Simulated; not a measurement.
Is this TaTi3Ge8 structure a true minimum?

The structure comes from a generated guess, relaxed at this level; another structure or a mixture of phases may lie lower.

All numbers below come from DFT PBE, scalar-relativistic, plane waves, PAW. Settings: cutoff 420 eV, Γ-centred mesh 10×10×4 on the computed 12-atom cell, Gaussian smearing of 0.10 eV; no spin polarisation.

The cell below (12 atoms, space group C222 (No. 21)) is relaxed within its symmetry.

```
Ti Ta Ge
1.0
     2.53479   -4.33409    0.00000
     2.53479    4.33409    0.00000
     0.00000    0.00000    8.84957
Ti Ta Ge
3 1 8
Direct
  0.00000 0.50000 0.74926
  0.50000 0.00000 0.25074
  0.50000 0.50000 0.00000
  0.00000 0.00000 0.50000
  0.83106 0.66239 0.24769
  0.33761 0.16894 0.75231
  0.16894 0.33761 0.24769
  0.66239 0.83106 0.75231
  0.66736 0.33264 0.50000
  0.16789 0.83211 0.00000
  0.33264 0.66736 0.50000
  0.83211 0.16789 0.00000
```

For the test it was strained at random (σ = 1.5 % a component), the atoms were moved at random (σ = 0.10 Å), and all was relaxed again on a coarse 6×6×4 mesh (in the run’s order of axes) with 0.20 eV smearing, with no symmetry imposed.

These runs have no spin–orbit coupling, which can matter for Ta.

Problem. What happens?

Solution. It returns, within 1 meV/atom of the unmoved cell on that mesh and with the same symmetry when read at 0.1 Å. No instability shows in this cell; modes of other wave vectors, which need another repeat, aren't tested.

Wall time of the runs with 12 atoms in the input, where recorded: PBE single point, 4.9 s; PBE cell relaxation (2 runs), 79 to 87 s each. They ran on 4 threads of AMD EPYC 9R45 (Zen 5). Launch command: `dft run input.yaml --threads 4 --pin off --max-ram 8192MiB --backend cpu --events-out ev --progress --plain --runs-dir out`. Each time covers all that its run computed. The hosts were shared with other jobs. The program was a development build.
